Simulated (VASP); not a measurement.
Input of a VASP 6.6.1 run:

File INCAR:

```
ALGO = Normal
EDIFF = 1E-6
EDIFFG = -0.005
ENCUT = 520
GGA = PS
IBRION = 2
ISIF = 2
ISMEAR = 0
LASPH = T
LCHARG = F
LREAL = F
LWAVE = F
NELM = 60
NSW = 60
PREC = Accurate
SIGMA = 0.05
```

KPOINTS

```
k-points
0
Gamma
  8 8 9
```

Contents of POSCAR:

```
TiAs
1.0
    3.5863300000      0.0000000000      0.0000000000
    0.0000000000      3.5863300000      0.0000000000
    0.0000000000      0.0000000000      2.8093200000
Ti As
1 1
Direct
    0.0000000000      0.0000000000      0.0000000000
    0.5000000000      0.5000000000      0.0000000000
```

Potentials or basis: VASP PAW PBE potentials, release 64 (Ti_sv, As).

Launch:

```bash
$ cat potpaw_PBE.64/Ti_sv/POTCAR potpaw_PBE.64/As/POTCAR > POTCAR
$ mpirun -np 1 vasp_std > vasp.out
```

(1) What does it give for the band gap on the k mesh?

Results:

(1) none (metal or under the smearing width).

Caveat: the relaxation stopped at its first step, so nothing moved.

Time and hardware: the PBEsol relaxation behind this (2 atoms in its input) took 21 s of wall time on one MPI rank of Intel Xeon Platinum 8488C (Sapphire Rapids). The host was shared with other jobs, which can slow a run.
